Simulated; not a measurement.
Method: DFT PBE, scalar-relativistic, plane waves, PAW. Settings: cutoff 420 eV, Γ-centred meshes spaced at most about 0.3 Å⁻¹, and about 0.25 Å⁻¹ or finer for metals (2π included), Gaussian smearing. No spin polarisation.

All energies are static (0 K, no zero-point motion).

Compare these two cells of Sc₂Ga₄N, each relaxed at this level.

A.

Space group P6_3/mmc (No. 194). a = 3.262 Å, b = 3.262 Å, c = 26.533 Å, α = 90.00°, β = 90.00°, γ = 120.00°
```tsv
atom	site	symmetry	x	y	z
Sc	4f	3m.	0.3333	0.6667	0.4553
Ga	4e	3m.	0.0000	0.0000	0.2973
Ga	4f	3m.	0.6667	0.3333	0.1311
N	2a	-3m.	0.0000	0.0000	0.5000
```

B.

Space group R-3m:H (No. 166). a = 3.230 Å, b = 3.230 Å, c = 39.940 Å, α = 90.00°, β = 90.00°, γ = 120.00°
```tsv
atom	site	symmetry	x	y	z
Sc	6c	3m	0.3333	0.6667	0.3031
Ga	6c	3m	0.0000	0.0000	0.1929
Ga	6c	3m	0.6667	0.3333	0.2448
N	3a	-3m	0.0000	0.0000	0.0000
```

Question: Which would you expect to be lower, and how large is the difference?

Answer: A is lower, by 37 meV/atom. A has space group P6_3/mmc (No. 194), 17.5 Å³/atom and no gap on its mesh; B has space group R-3m (No. 166), 17.2 Å³/atom and no gap. In A, around Sc lie 3 N at 2.23 Å, 3 Ga at 2.97 Å, 3 Sc at 3.03 Å and 6 Sc at 3.26 Å; around Ga on its first site lie 1 Ga at 2.51 Å, 3 Ga at 2.68 Å and 6 Ga at 3.26 Å; N has 6 Sc at 2.23 Å; 1 more site not described. In B, around Sc lie 3 N at 2.22 Å, 3 Ga at 2.98 Å and 9 Sc at 3.05–3.23 Å; around Ga on its first site lie 6 Ga at 2.79–2.81 Å and 6 Ga at 3.23 Å; N has 6 Sc at 2.22 Å, 6 N at 3.23 Å and 2 Ga at 3.54 Å; 1 more site not described. Both come from invented guesses. The lowest form computed isn't among them: it has space group P-3m1 (No. 164), 16.9 Å³/atom and lies 35 meV/atom below the best shown.

A magnetic state wasn't ruled out in cells without spin, among them R-3m. Cells relaxed within their symmetry can be saddle points. Some structure types and database cells were kept out of the candidates from the start, so a known form may be missing.
